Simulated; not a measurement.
# Th3Ge2, a known structure type with other elements, at an estimated volume

```xyz
10
Lattice="7.9813 0.0139 0.0511 0.0139 7.8543 -0.0144 0.0270 -0.0076 4.3277" Properties=species:S:1:pos:R:3 pbc="T T T"
Th    0.0570    7.8427    0.0262
Th    4.1797    3.6473    4.3177
Th    1.4072    5.3831    2.2458
Th    2.6219    1.4131    2.0092
Th    6.4331    2.2726    2.2985
Th    5.3963    6.2713    2.4584
Ge    3.0593    7.2510    4.2335
Ge    0.7894    2.9580    0.0304
Ge    4.9516    0.8667    0.1199
Ge    7.2227    4.9372    4.2576
```

Level: LDA, no spin polarisation; 420 eV; 3×3×4 (shifted by 0.5, 0.5, 0.5 steps) mesh; fermi-dirac occupations (width 0.1 eV); the program, fixed geometry.

What is the formation energy?

-0.51 eV an atom against the elements' usual phases (free molecules for gases, crystals otherwise, with no correction for O₂ or N₂), so it is bound against them; other compounds may still compete. Relaxing would lower it.

Is there a gap?

It is a metal, with about 8.8 states/eV a cell as the mean within 0.25 eV of the Fermi level, mostly Th d (64 %) and Th f (19 %).

Which atom feels the largest force, and which way?

The largest is on Ge7: 2.14 eV/Å, components (-0.59, -2.06, 0.02). It makes 143° with the line to a nearest neighbour, Ge9 at 2.43 Å, pointing away from it.

Describe some of the short contacts.

Ge–Ge at 2.43 Å: least valence density 0.45 e/Å³ and ELF 0.55 there. Th–Ge at 2.89 Å: least valence density 0.30 e/Å³ and ELF 0.29 there. Th–Th at 3.32 Å: least valence density 0.21 e/Å³ and ELF 0.17 there. These are pseudo-fields; inside the PAW spheres they differ from the all-electron ones.

Origin: a known structure type with other elements, at an estimated volume, so it need not be a known compound. Caveats: the k mesh is coarse if the cell is a metal; atoms or cell far from equilibrium.

The run behind this (10 atoms in its input) needed 51 s of wall time on one thread (processor not recorded). The program was a development build.
